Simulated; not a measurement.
All numbers below come from an electronic-structure code, DFT PBE, scalar-relativistic, plane waves, PAW. Several structures of Na2Nb2O were relaxed, and the powder pattern of one of them was computed from 10° to 70° in 2θ (λ = 1.5406 Å; lines under 1 % are left out).

Cu Kα1 powder pattern (kinematic, no thermal factors).
| 2θ (°) | relative intensity |
| --- | --- |
| 16.87 | 47 |
| 31.07 | 21 |
| 32.24 | 35 |
| 34.13 | 8 |
| 35.56 | 100 |
| 40.56 | 32 |
| 43.04 | 5 |
| 46.82 | 42 |
| 52.23 | 6 |
| 54.02 | 8 |
| 55.28 | 24 |
| 56.02 | 9 |
| 58.23 | 9 |
| 61.80 | 3 |
| 62.03 | 9 |
| 64.78 | 3 |
| 65.46 | 4 |
| 66.58 | 7 |
| 67.47 | 14 |

Task: Which structure gives it?
A.

Space group I4/mmm (No. 139). a = 3.525 Å, b = 3.525 Å, c = 18.228 Å, α = 90.00°, β = 90.00°, γ = 90.00°
```tsv
atom	site	symmetry	x	y	z
Na	4e	4mm	0.0000	0.0000	0.4315
Nb	4d	-4m2	0.0000	0.5000	0.2500
O	2a	4/mmm	0.0000	0.0000	0.0000
```

B.

Space group P-4m2 (No. 115). a = 3.405 Å, b = 3.405 Å, c = 11.087 Å, α = 90.00°, β = 90.00°, γ = 90.00°
| atom | site | symmetry | x | y | z |
| --- | --- | --- | --- | --- | --- |
| Na | 2e | 2mm. | 0.0000 | 0.0000 | 0.8131 |
| Nb | 2g | 2mm. | 0.0000 | 0.5000 | 0.5445 |
| O | 1a | -4m2 | 0.0000 | 0.0000 | 0.0000 |

C.

Space group P-3m1 (No. 164). a = 3.321 Å, b = 3.321 Å, c = 10.500 Å, α = 90.00°, β = 90.00°, γ = 120.00°
| atom | site | symmetry | x | y | z |
| --- | --- | --- | --- | --- | --- |
| Na | 2d | 3m. | 0.6667 | 0.3333 | 0.8928 |
| Nb | 2d | 3m. | 0.6667 | 0.3333 | 0.4159 |
| O | 1a | -3m. | 0.0000 | 0.0000 | 0.0000 |

Result: C. Its strongest line, at 2θ = 35.56°, has d = λ/(2 sin θ) = 2.522 Å and is the (1 0 2) reflection of the conventional P-3m1 cell with a = 3.321 Å, c = 10.500 Å. The others have their strongest lines at 37.4° (A); 16.0° (B).

The cells needn't be stable.
